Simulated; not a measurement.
input.yaml

```yaml
crystal:
  lattice:
    - [5.2428380074, 0.0, 0.0]
    - [-2.6214190037, 4.5404309024, 0.0]
    - [0.0, 0.0, 3.1276668175]
  atoms:
    - { symbol: Sb, position: [1.0, 0.0, 1.0] }
    - { symbol: Sb, position: [0.3333333333, 0.6666666667, 0.5] }
    - { symbol: Sb, position: [0.6666666667, 0.3333333333, 0.5] }
hamiltonian:
  xc: lda
  pseudopotentials:
    kind: paw
    paw:
      Sb: "pseudopotentials/Sb.paw"
basis:
  ecutwfc: 420
  fft_grid_basis: typed
kpoints:
  mp_grid: { grid: [8, 8, 11], shift: [0, 0, 0] }
magnetization:
  spin_polarized: false
scf:
  occupations: { method: fermi_dirac, width: 0.1 }
  lower_state_search: "off"
output:
  stress: true
```

and its output:

```
Warning: the record states the generating functional pbe (its physics header spells it `PBE`), which answers neither for hamiltonian.xc's functional nor for the lda family's — results may be inconsistent (PPs are generated against a specific XC)
Engine: dft, aarch64-unknown-linux-gnu
Pseudopotentials: kind: paw
Pseudopotential: Sb, paw, valence charge 15, recommended cutoff 420 eV (normal) 
Functional definition: SPW92
  exchange = slater_x
  correlation = pw_c
Crystal: 3 atoms, lattice volume = 74.453 Å³
Basis set: ecut = 420 eV, 1469 PW (Γ)
Bands: 27, of which v1, the nominal top of the filled ones, is band 23 counted from 1 (22 counted from 0)
Symmetry: 24 space group operations
Space group: P6/mmm (ITA 191), of the structure as read, at distance tolerance 4.2e-5 Å
k-points: 60 of 704
Non-local potential: Sb, projectors of the file, l = 0: 2, l = 1: 2, l = 2: 2, l = 3: 2
PAW form: soft (Blöchl's): semilocal exchange-correlation on the pseudo side does not see the compensation charge
PAW frozen core: Sb, regenerated for the run's functional, and the local potential with it (the file was generated under x = pbe(κ = 0.804, μ = 0.2195149727645171), c = pbe(β = 0.06672455060314922))
PAW one-centre angular grid: Sb, 590 points (default); XC on 64 Gauss nodes
Initial density: superposition of atomic densities (neutral atoms: chi_scale 0, normalization atom), corrected by the library's trained network
Initial wavefunctions: pseudopotential atomic-orbital guess
Functional: x = slater, c = lda
SCF iter   1: F=—  HF=-19006.840277 eV  |F-HF|=—  |Δ(HF+E_count)|=         —  Δρ=7.35e-3  dr2=2.35e-2  ethr=1.77e-3  ⟨swp⟩=6.0  Hψ=7002  notcnv=0
SCF iter   2: F=—  HF=-19006.831809 eV  |F-HF|=—  |Δ(HF+E_count)|=   8.47e-3  Δρ=4.13e-3  dr2=7.97e-3  ethr=5.22e-5  ⟨swp⟩=1.1  Hψ=2107  notcnv=0
SCF iter   3: F=—  HF=-19006.829162 eV  |F-HF|=—  |Δ(HF+E_count)|=   2.65e-3  Δρ=5.80e-4  dr2=3.16e-4  ethr=1.77e-5  ⟨swp⟩=2.6  Hψ=2982  notcnv=0
SCF iter   4: F=—  HF=-19006.829082 eV  |F-HF|=—  |Δ(HF+E_count)|=   8.03e-5  Δρ=3.90e-4  dr2=5.06e-5  ethr=7.02e-7  ⟨swp⟩=2.0  Hψ=2975  notcnv=0
SCF iter   5: F=—  HF=-19006.829034 eV  |F-HF|=—  |Δ(HF+E_count)|=   4.81e-5  Δρ=6.41e-5  dr2=3.18e-6  ethr=1.12e-7  ⟨swp⟩=2.0  Hψ=2971  notcnv=0
SCF iter   6: F=—  HF=-19006.829033 eV  |F-HF|=—  |Δ(HF+E_count)|=   8.37e-7  Δρ=2.61e-5  dr2=4.87e-7  ethr=7.08e-9  ⟨swp⟩=2.0  Hψ=2891  notcnv=0
SCF iter   7: F=-19006.829032 eV  HF=-19006.829033 eV  |F-HF|=3.10e-8  |Δ(HF+E_count)|=   1.73e-7  Δρ=7.53e-6  dr2=2.71e-8  ethr=2.22e-10  ⟨swp⟩=5.0  Hψ=6285  notcnv=0
SCF 1 converged in 7 iterations: F = -19006.829032 eV  dr2 = 2.71e-8
SCF converged after 7 iterations
Free energy (F): -19006.829032 eV
Harris-Foulkes:  -19006.829033 eV  (|F-HF|=3.10e-8)
Internal energy: -19006.777484 eV  (E = F + TS)
E sigma→0 (E₀):  -19006.803258 eV
Entropy (-TS):   -0.051549 eV (-17.183 meV/atom)
Fermi energy:    12.582187 eV
--- Per-component energies (eV) ---
  E_band       = -387.880681
  E_kinetic    = 628.723165
  E_local      = -4135.171238  (includes V_loc(G=0)·N_el)
  E_nonlocal   = 1098.031323
  E_hartree    = 1899.325813
  E_xc         = -416.570417
  E_vxc        = -295.751622  (∫ρ·V_xc dr)
  E_paw        = -13277.950170  (= ΣΔE_a)
  E_vpaw       = -1482.375551  (= ΣTr[D̂ρ^β])
  E_aug_tail   = -0.000006  (compensation charges beyond the density's cutoff)
  E_ewald      = -4804.842424
  E_core_change = 1.676471  (= ΣΔE_core)
  E_smearing   = -0.051549  (= −TS)
  E_closure    = -0.000000  (closes the sum)
  Σ components = -19006.829032   (vs F -19006.829032, Δ=0.00e0)
--- Stress (GPa, compression-positive) ---
        3.826602      -0.000000       0.000000
       -0.000000       3.826602       0.000000
        0.000000       0.000000       1.142864
  P = ⅓ Tr σ = 2.9320 GPa (29.320 kbar)
```

Command:

```sh
dft run input.yaml --threads 2 --pin off --max-ram 5120MiB --backend cpu --events-out ev --progress --plain --runs-dir out
```

On 2 threads of Arm Neoverse V1 (shared host) this took about 3.8 s of wall time and 7.2 s of CPU time.
